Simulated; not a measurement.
Computed with DFT PBE, scalar-relativistic, plane waves, PAW. Settings: cutoff 420 eV, Γ-centred meshes spaced at most about 0.3 Å⁻¹, and about 0.25 Å⁻¹ or finer for metals (2π included), Gaussian smearing. No spin polarisation in the final relaxations.

Temperature and zero-point effects are left out. All come from trial cells, and lower structures may exist.

Question: These unrelaxed guesses for GaB₃Sb₄ are each relaxed within their symmetry. Order them by the energy at which they end, lowest first.
1.

```
Ga B Sb
1.0
     3.85537    0.00000    0.00000
     0.00000    3.85537    5.45232
     0.00000   -3.85537    5.45232
Ga B Sb
1 3 4
Direct
  0.50000 0.50000 0.50000
  0.00000 0.50000 0.00000
  0.50000 0.00000 0.00000
  0.00000 0.00000 0.50000
  0.50000 0.62500 0.12500
  0.00000 0.12500 0.12500
  0.00000 0.62500 0.62500
  0.50000 0.12500 0.62500
```

2.

```
Ga B Sb
1.0
     3.84134    0.00000    0.00000
    -1.92067    3.32670    0.00000
     0.00000    0.00000   12.68374
Ga B Sb
1 3 4
Direct
  0.66667 0.33333 0.25034
  0.66667 0.33333 0.75034
  0.33333 0.66667 0.00034
  0.33333 0.66667 0.50034
  0.66667 0.33333 0.43711
  0.66667 0.33333 0.93711
  0.33333 0.66667 0.18711
  0.33333 0.66667 0.68711
```

Answer: 2 (ends in P3m1, 0 meV/atom), 1 (ends in Amm2, 13 meV/atom). Even the lowest end lies +0.37 eV/atom against the elements.

For metals, differences of a few meV/atom aren't resolved. These runs have no spin–orbit coupling, which can matter for Sb. Cells relaxed within their symmetry can be saddle points. Some structure types and database cells were kept out of the candidates from the start, so a known form may be missing.

Run times: of two of the runs behind this (PBE cell relaxation; inputs of 8 atoms), the shorter took 4.5 min of wall time and the longer 7 min, on one thread of Arm Neoverse V1. Launch command: `dft run input.yaml --threads 1 --pin off --max-ram 2560MiB --backend cpu --events-out ev --progress --plain --runs-dir out`. The hosts were shared with other jobs. The program was a development build.
